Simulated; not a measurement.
## Which starts lead to the lowest Zn2CdSe3 cell?

Level of theory: DFT PBE, scalar-relativistic, plane waves, PAW. Each cell gets a short relaxation within its symmetry: 420 eV, a coarse mesh through Γ, smearing of 0.15 eV, at most 16 steps to 0.08 eV/Å and 0.8 GPa. No spin polarisation. Energies are free energies per atom, good to about 0.1 eV/atom between metallic cells, end volumes are rough, and groups of ends are read at 0.1 Å.

The candidates are structure types from databases with the species swapped, cells proposed by chemical analogy and random cells on Wyckoff sites, with guessed sizes.

```csv
#,made from,sites,V start (Å³/atom)
1,random sites (P6/mmm),Zn 2e; Cd 1b; Se 3g,27.4
2,random sites (P6mm),Zn 2b; Cd 1a; Se 3c,26.8
3,random sites (I4/mmm),"Zn 4d; Cd 2b; Se 4c, 2a",23.5
4,Zr2V3Fe cell (R-3m),Zn 6c; Cd 3a; Se 9d,25.7
5,random sites (P4/mmm),"Zn 2g; Cd 1a; Se 2f, 1b",24.9
6,Sr2Si3Ni cell (P-6m2),"Zn 2h; Cd 1e; Se 1f, 1a, 1b",26.6
7,random sites (P6mm),"Zn 2b; Cd 1a; Se 2b, 1a",22.7
8,Nd2Ga3Cu cell (P3m1),"Zn 1b, 1b; Cd 1a; Se 1c, 1c, 1a",23.7
9,random sites (P4mm),"Zn 2c; Cd 1b; Se 1a, 1b, 1b",25.8
10,NdB2Ru3 cell (P6/mmm),Zn 2c; Cd 1a; Se 3g,21.9
11,random sites (R-3m),Zn 6c; Cd 3b; Se 9d,22.1
12,random sites (P6/mmm),"Zn 2d; Cd 1a; Se 1b, 2c",22.6
13,proposed by analogy (P3m1),"Zn 1b, 1c; Cd 1a; Se 1a, 1c, 1b",24.4
14,Li3MnAs2 cell (P-4m2),"Zn 2g; Cd 1d; Se 1b, 1a, 1c",26.2
15,Li3PrBi2 cell (C2/m),"Zn 4i; Cd 2a; Se 4i, 2c",26.4
16,random sites (P6/mmm),Zn 2d; Cd 1b; Se 3f,27.4
17,Mn3CoAs2 cell (P-4m2),"Zn 2g; Cd 1b; Se 1a, 2g",19.8
18,random sites (P4/mmm),"Zn 2h; Cd 1b; Se 2e, 1d",24.0
19,proposed by analogy (Imm2),"Zn 4d; Cd 2a; Se 4d, 2b",24.4
20,random sites (P-62m),Zn 2c; Cd 1b; Se 3f,25.2
21,proposed by analogy (Cc),"Zn 4a, 4a; Cd 4a; Se 4a, 4a, 4a",24.4
22,proposed by analogy (Cmc2_1),"Zn 8b; Cd 4a; Se 8b, 4a",24.4
23,proposed by analogy (I-4m2),"Zn 4e; Cd 2a; Se 2c, 4f",24.4
24,NaNi2O3 cell (P-3m1),"Zn 2d; Cd 1a; Se 2d, 1b",20.6
```

Question: Which candidates end lowest after the short relaxation, and how do the others rank?

Answer: The lowest end has space group Imm2 (No. 44) and 25.5 Å³/atom; only candidate 19 reaches it. The lowest start before relaxing, candidate 19, is that one. 4 other ends lie within 0.1 eV/atom of it, so the top isn't resolved yet.

| # | E start (eV/atom) | E end (eV/atom) | end group | V end (Å³/atom) | finished | same end as |
| --- | --- | --- | --- | --- | --- | --- |
| 19 | 0.06 | 0.00 | Imm2 | 25.5 | yes | - |
| 22 | 0.07 | 0.01 | Cmc2_1 | 25.5 | yes | - |
| 23 | 0.06 | 0.01 | I-4m2 | 25.5 | yes | - |
| 21 | 0.07 | 0.01 | Cc | 25.5 | yes | - |
| 13 | 0.12 | 0.07 | P3m1 | 25.8 | yes | - |
| 20 | 1.02 | 0.24 | P-62m | 27.8 | yes | - |
| 24 | 0.33 | 0.27 | P-3m1 | 20.8 | yes | - |
| 15 | 0.97 | 0.33 | C2/m | 22.6 | stopped early | - |
| 8 | 0.90 | 0.36 | P3m1 | 25.9 | stopped early | - |
| 17 | 0.86 | 0.48 | P-4m2 | 24.0 | stopped early | - |
| 14 | 0.81 | 0.54 | P-4m2 | 23.4 | yes | - |
| 12 | 0.73 | 0.56 | P6/mmm | 21.8 | yes | - |
| 9 | 2.08 | 0.56 | P4mm | 24.5 | yes | - |
| 10 | 0.81 | 0.60 | P6/mmm | 21.5 | yes | - |
| 4 | 1.08 | 0.77 | R-3m | 25.5 | yes | - |
| 11 | 1.19 | 0.87 | R-3m | 25.5 | yes | - |
| 6 | 1.08 | 0.87 | P-6m2 | 23.9 | yes | - |
| 18 | 4.33 | 0.87 | P4/mmm | 38.7 | yes | - |
| 7 | 2.83 | 0.88 | P6mm | 25.1 | yes | - |
| 2 | 1.10 | 0.91 | P6mm | 23.1 | yes | - |
| 3 | 1.30 | 0.95 | I4/mmm | 28.2 | yes | - |
| 16 | 1.30 | 1.13 | P6/mmm | 25.2 | yes | - |
| 5 | 2.96 | 1.15 | P4/mmm | 45.5 | yes | - |
| 1 | 3.36 | 1.18 | P6/mmm | 39.3 | yes | - |

Energies count from the lowest end; groups are read at 0.1 Å. Cells stopped early, at the step cap or the time limit, are upper bounds. Ends are matched loosely, so a merged end can be a slightly distorted copy, and ends listed apart can be strained forms of one structure.

The runs shown took about 54 CPU minutes on Intel(R) Xeon(R) Processor @ 2.50GHz (Skylake/Cascade Lake), a shared host. Some types were kept out of the candidates beforehand, so the set may lack a known form.
